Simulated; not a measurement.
input.yaml

```yaml
crystal:
  lattice:
    - [3.1533485975, 0.0, 0.0]
    - [-1.5766742987, 2.7308799924, 0.0]
    - [0.0, 0.0, 10.0370301678]
  atoms:
    - { symbol: Cd, position: [1.0, 0.0, 0.0] }
    - { symbol: Cd, position: [1.0, 1.0, 0.5] }
    - { symbol: Cd, position: [0.3333333333, 0.6666666667, 0.25] }
    - { symbol: Cd, position: [0.6666666667, 0.3333333333, 0.75] }
hamiltonian:
  xc: r2scan
  pseudopotentials:
    kind: paw
    paw:
      Cd: "pseudopotentials/Cd.paw"
basis:
  ecutwfc: 500
  fft_grid_basis: typed
kpoints:
  mp_grid: { grid: [15, 15, 4], shift: [0, 0, 0] }
magnetization:
  spin_polarized: false
scf:
  occupations: { method: fermi_dirac, width: 0.1 }
```

and its output:

```
Engine: dft, x86_64-unknown-linux-gnu
Pseudopotentials: kind: paw
Pseudopotential: Cd, paw, valence charge 20, recommended cutoff 500 eV (meta_gga) 
Functional definition: r2SCAN
  parameter k0 = 0.174
  parameter k1 = 0.065
  parameter a1 = 4.9479
  exchange = r2scan_x(k0 = k0, k1 = k1, a1 = a1)
  correlation = r2scan_c
Crystal: 4 atoms, lattice volume = 86.433 Å³
Basis set: ecut = 500 eV, 2173 PW (Γ), exchange–correlation on 96×96×300 points (64 copies of the dense FFT grid, shifted against one another)
Bands: 46, of which v1, the nominal top of the filled ones, is band 40 counted from 1 (39 counted from 0)
Symmetry: 24 space group operations
Space group: P63/mmc (ITA 194), of the structure as read, at distance tolerance 4.4e-5 Å
k-points: 81 of 900
Non-local potential: Cd, projectors of the file, l = 0: 3, l = 1: 2, l = 2: 2, l = 3: 1
PAW form: soft (Blöchl's): semilocal exchange-correlation on the pseudo side does not see the compensation charge
PAW frozen core: Cd, regenerated for the run's functional (the file was generated under x = pbe(κ = 0.804, μ = 0.2195149727645171), c = pbe(β = 0.06672455060314922))
PAW one-centre angular grid: Cd, 590 points (default); XC on 160 Gauss nodes
Initial density: superposition of atomic densities (neutral atoms: chi_scale 0, normalization atom), corrected by the library's trained network
Initial wavefunctions: pseudopotential atomic-orbital guess
Functional: x = r2scan, c = r2scan; τ floored in thin density (d = 2e-4 eV/Å³)
SCF iter   1: F=—  HF=-33072.621651 eV  |F-HF|=—  |Δ(HF+E_count)|=         —  Δρ=6.33e-3  dr2=2.05e-2  dr2_τ=2.45e-2  ethr=1.77e-3  ⟨swp⟩=6.0  Hψ=12335  notcnv=0  defer=9
SCF iter   2: F=—  HF=-33072.631173 eV  |F-HF|=—  |Δ(HF+E_count)|=   9.52e-3  Δρ=3.75e-3  dr2=7.34e-3  dr2_τ=9.99e-4  ethr=2.56e-5  ⟨swp⟩=2.1  Hψ=5008  notcnv=0  defer=23
SCF iter   3: F=—  HF=-33072.630728 eV  |F-HF|=—  |Δ(HF+E_count)|=   4.45e-4  Δρ=5.24e-4  dr2=3.12e-4  dr2_τ=1.10e-5  ethr=9.17e-6  ⟨swp⟩=2.0  Hψ=5643  notcnv=0  defer=23
SCF iter   4: F=—  HF=-33072.630910 eV  |F-HF|=—  |Δ(HF+E_count)|=   1.82e-4  Δρ=1.75e-4  dr2=6.57e-5  dr2_τ=6.92e-7  ethr=3.90e-7  ⟨swp⟩=2.5  Hψ=6313  notcnv=0  defer=23
SCF iter   5: F=—  HF=-33072.630924 eV  |F-HF|=—  |Δ(HF+E_count)|=   1.46e-5  Δρ=7.26e-5  dr2=9.58e-6  dr2_τ=1.68e-7  ethr=8.21e-8  ⟨swp⟩=2.2  Hψ=5653  notcnv=0  defer=23
SCF iter   6: F=—  HF=-33072.630928 eV  |F-HF|=—  |Δ(HF+E_count)|=   3.21e-6  Δρ=4.29e-5  dr2=1.28e-6  dr2_τ=5.11e-8  ethr=1.20e-8  ⟨swp⟩=2.0  Hψ=5660  notcnv=0  defer=23
SCF iter   7: F=—  HF=-33072.630929 eV  |F-HF|=—  |Δ(HF+E_count)|=   1.38e-6  Δρ=9.56e-6  dr2=1.02e-7  dr2_τ=3.38e-9  ethr=1.60e-9  ⟨swp⟩=2.0  Hψ=6546  notcnv=0  defer=23
SCF iter   8: F=-33072.630929 eV  HF=-33072.630929 eV  |F-HF|=3.01e-8  |Δ(HF+E_count)|=   2.66e-7  Δρ=3.73e-6  dr2=1.17e-8  dr2_τ=3.71e-10  ethr=1.25e-10  ⟨swp⟩=3.0  Hψ=7589  notcnv=0
SCF 1 converged in 8 iterations: F = -33072.630929 eV  dr2 = 1.17e-8
SCF converged after 8 iterations
Free energy (F): -33072.630929 eV
Harris-Foulkes:  -33072.630929 eV  (|F-HF|=3.01e-8)
Internal energy: -33072.587891 eV  (E = F + TS)
E sigma→0 (E₀):  -33072.609410 eV
Entropy (-TS):   -0.043038 eV (-10.760 meV/atom)
Fermi energy:    14.715446 eV
--- Per-component energies (eV) ---
  E_band       = -1673.872122
  E_kinetic    = 2021.858573
  E_local      = -11697.262283  (includes V_loc(G=0)·N_el)
  E_nonlocal   = 131.452657
  E_hartree    = 5511.243403
  E_xc         = -675.454914
  E_vxc        = -988.100981  (∫ρ·V_xc dr)
  E_paw        = -16417.934413  (= ΣΔE_a)
  E_vpaw       = -2234.742718  (= ΣTr[D̂ρ^β])
  E_aug_tail   = 0.000023  (compensation charges beyond the density's cutoff)
  E_vtau       = 70.434248  (kinetic-family band-sum trace: ∫τ·v_τ [+ j·A + Jᵃ·Aᵃ] dr)
  E_ewald      = -11944.231855
  E_core_change = -2.259083  (= ΣΔE_core)
  E_smearing   = -0.043038  (= −TS)
  E_closure    = 0.000000  (closes the sum)
  Σ components = -33072.630929   (vs F -33072.630929, Δ=0.00e0)
```

Command:

```sh
dft run input.yaml --threads 1 --pin off --max-ram 3584MiB --backend cpu --events-out ev --progress --plain --runs-dir out
```

On 1 thread of Intel(R) Xeon(R) Platinum 8259CL CPU @ 2.50GHz (Skylake/Cascade Lake) (shared host) this took about 30 s of wall time and 30 s of CPU time.
